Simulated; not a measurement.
Elements on the sites of an ideal fcc lattice, at a guessed lattice constant:

```
CELL_PARAMETERS angstrom
-4.01246 4.01246 -4.01246
4.01246 4.01246 4.01246
4.01246 -4.01246 -4.01246
ATOMIC_POSITIONS crystal
Ag 0.75000 0.50000 0.75000
Ag 0.75000 0.00000 0.25000
Ag 0.50000 0.25000 0.25000
Ag 0.75000 0.75000 0.50000
Ag 0.00000 0.00000 0.00000
Ag 0.00000 0.75000 0.25000
Ag 0.50000 0.50000 0.00000
Ag 0.25000 0.75000 0.00000
Ir 0.25000 0.00000 0.75000
Ir 0.00000 0.25000 0.75000
Ir 0.50000 0.00000 0.50000
Ir 0.25000 0.25000 0.50000
Ir 0.50000 0.75000 0.75000
Ir 0.00000 0.50000 0.50000
Ir 0.25000 0.50000 0.25000
Ir 0.75000 0.25000 0.00000
```

Cell and atoms were relaxed without symmetry on coarser meshes and computed once more. All numbers below come from DFT PBE, scalar-relativistic, plane waves, PAW.

Settings: cutoff 420 eV, Γ-centred mesh 6×6×6 on the computed 16-atom cell, Gaussian smearing of 0.10 eV; no spin polarisation.

The relaxation ran on 2×2×2 (shifted) and then 4×4×4 k points with a smearing of 0.1 eV, from sites shaken by 0.02 Å.

Problem. What does the relaxation give?

Solution. A volume of 15.95 Å³/atom and no gap on the mesh. It lies 0.34 eV/atom above the elements' standard states (static lattices, no corrections for gases). The atoms leave their sites by 0.11 Å (root mean square) and 0.21 Å at most, and the cell stretches by up to 0.5 % at fixed volume.

```xyz
16
Lattice="-4.0025 3.9922 -4.0129 3.9829 3.9725 4.0129 4.0025 -3.9921 -4.0129" Properties=species:S:1:pos:R:3 pbc="T T T"
Ag    1.9790    1.9958   -3.9813
Ag    1.9832    5.9625    0.0316
Ag   -0.0104    1.9929   -2.0086
Ag    1.9767    3.9743   -2.0201
Ag    7.9437   -0.0140   -0.0390
Ag   -0.0201    5.9752   -1.9876
Ag    0.0209    3.9802   -0.0389
Ag    1.9855    3.9840    1.9927
Ir    1.9431   -1.8568   -3.9515
Ir    3.9921   -1.9993   -2.0478
Ir    0.0775   -0.0246   -4.1001
Ir    2.1476   -0.0314   -2.0389
Ir    3.9823    1.9831   -1.7968
Ir    3.9042    0.0182   -0.0873
Ir    2.0386    1.8504    0.0614
Ir    1.8341    0.0250   -6.0517
```

Spin-orbit coupling is left out, which matters for the bands of heavy elements.

Cost: 2 runs of about 11 core-minutes in all (earlier runs that led there not counted), on Intel Xeon Platinum 8488C (Sapphire Rapids) (shared hosts).